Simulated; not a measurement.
MoSe2, DFT, PBEsol, PAW with the program's default frozen-core files, scalar-relativistic, run on 1 thread of Arm Neoverse N1 on a shared host.

The cell was built from the MoS2 1H type and relaxed in the same program, and has space group P-6m2; it needn't be a known or the stable phase.

Command: `dft run input.yaml --threads 1 --pin off --max-ram 3072MiB --backend cpu --events-out ev --progress --plain --runs-dir out`

```yaml
crystal:
  lattice:
    - [3.3204050508, 0.0, 0.0]
    - [-1.6602025254, 2.8755551249, 0.0]
    - [0.0, 0.0, 8.1071106063]
  atoms:
    - { symbol: Mo, position: [0.0, 0.0, 0.0] }
    - { symbol: Se, position: [0.3333333333, 0.6666666667, 0.2058352202] }
    - { symbol: Se, position: [0.3333333333, 0.6666666667, 0.7941647798] }
kpoints:
  mp_grid: { grid: [11, 11, 5] }
  band_path:
    path:
      - [0.0, 0.0, 0.0]
      - [0.5, 0.0, 0.0]
      - [0.3333333333, 0.3333333333, 0.0]
      - [0.0, 0.0, 0.0]
      - [0.0, 0.0, 0.5]
      - [0.5, 0.0, 0.5]
      - [0.3333333333, 0.3333333333, 0.5]
      - [0.0, 0.0, 0.5]
      - [0.5, 0.0, 0.5]
    npoints: 5
scf:
  occupations: { method: fermi_dirac, width: 0.05 }
hamiltonian:
  xc: pbesol
  pseudopotentials: { kind: paw }
output:
  forces: true
  stress: true
  eigenvalues: true
  efg: { contact_densities: true }
```

(1) How large is the problem that the program sets up?

(2) Estimate the wall time and the peak memory.

(3) And the same cell and mesh by all-electron LAPW, asked for forces, stress, eigenvalues and the same band path, on the same hardware?

Results:

(1) 48 irreducible k-points, 1539 plane waves at Γ, 28 bands.

(2) 30 s of wall time for 8 SCF iterations, with a peak of 0.47 GiB. Times on shared machines scatter by tens of per cent.

(3) 3.7 min, peak memory 0.57 GiB.
